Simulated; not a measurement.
## Hf and Sn on the sites of cadmium iodide: ordering energies of HfSn₂Se₆

Computed with DFT PBE, scalar-relativistic, plane waves, PAW. Settings: cutoff 420 eV, Γ-centred meshes spaced at most about 0.3 Å⁻¹ (2π included), Gaussian smearing. No spin polarisation.

Temperature and zero-point effects are left out. Each row is a relaxed arrangement of Hf and Sn on shared sites of the cadmium iodide type. The column n gives the unlike atoms among the 6 nearest shared sites, averaged over those sites; energies count from the lowest row.

```tsv
row	space group	source	atoms	n (of 6)	V (Å³/atom)	gap on mesh (eV)	ΔE (meV/atom)
1	P-3m1 (No. 164)	invented	9	0.00	29.98	0.45	0.0
2	R-3 (No. 148)	invented	9	4.00	30.91	0.35	?
3	P-31m (No. 162)	invented	9	4.00	30.55	0.34	59.7
```

The cell of row 2:

```cif
data_structure
_symmetry_space_group_name_H-M 'R-3:H'
_symmetry_Int_Tables_number 148
_cell_length_a 6.6869
_cell_length_b 6.6869
_cell_length_c 21.5537
_cell_angle_alpha 90.000
_cell_angle_beta 90.000
_cell_angle_gamma 120.000
_cell_volume 834.64
loop_
_atom_site_label
_atom_site_type_symbol
_atom_site_symmetry_multiplicity
_atom_site_Wyckoff_symbol
_atom_site_fract_x
_atom_site_fract_y
_atom_site_fract_z
_atom_site_occupancy
Hf1 Hf 3 a 0.00000 0.00000 0.00000 1
Sn1 Sn 6 c 0.33333 0.66667 0.33327 1
Se1 Se 18 f 0.33612 0.33313 0.25974 1
```

**Question.** Estimate the missing energy, and say where the row ranks.

**Answer.** 59.5 meV/atom, above row 1 and level, within the noise, with row 3. The energy rises with n on the whole, though n alone doesn't fix it. Row 2: Around Hf lie 6 Se at 2.72 Å; Sn has 6 Se at 2.74 Å; around Se lie 1 Hf at 2.72 Å and 2 Sn at 2.74 Å.

Weakly bound directions are ill-defined at this level, which has no dispersion term (P-3m1, R-3, P-31m), and this can change margins and order among such cells. Spin–orbit coupling, which can matter for Hf, is left out. Kohn–Sham gaps at this level usually fall short of measured ones. Only small cells were tried; in real samples the shared sites are often disordered. Some structure types and database cells were kept out of the candidates from the start, so a known form may be missing.

Time and hardware: 3 of the runs behind this (PBE cell relaxation; inputs of 9 atoms) needed 2.1 to 8 min of wall time each, on one thread of Intel Xeon at 2.7 GHz. Launch command: `dft run input.yaml --threads 1 --pin off --max-ram 2560MiB --backend cpu --events-out ev --progress --plain --runs-dir out`. The hosts were shared, so the times are rough. The program was a development build.
